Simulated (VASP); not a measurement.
Crystal: ZnP.

```
Zn P
1.0
     3.41939    0.00000    0.00000
     0.00000    3.41939    0.00000
     0.00000    0.00000    3.41939
Zn P
1 1
Direct
  0.00000 0.00000 0.00000
  0.50000 0.50000 0.50000
```

The cell was built by a generator and needn't be a form met in nature.

Base run:

| Item | Value |
| --- | --- |
| Program | VASP 6.6.1 |
| Functional | AM05 |
| Potentials or basis | VASP PAW PBE potentials, release 64 (Zn, P) |
| Cutoff | 520 eV |
| k mesh | 8 × 8 × 8 |
| Occupations | fermi-dirac, width 0.05 eV |
| Spin | no spin polarisation |

Its results: pressure -14.9 GPa.

**Question.** The run is repeated on the same cell with these changes: functional from AM05 to BLYP. What comes out?

**Answer.** Pressure -6.5 GPa.

BLYP binds less tightly than AM05, so the same cell stands under more pressure.

Caveats: the PAW data sets were made with another functional, which shifts forces and pressure a little.

Wall time of the runs with 2 atoms in the input: AM05 band structure, 26 s; BLYP band structure, 32 s. They ran on one MPI rank of Intel Xeon Platinum 8488C (Sapphire Rapids). Launch command: `mpirun -np 1 vasp_std > vasp.out`. This isn't a like-for-like benchmark. The hosts were shared with other jobs.
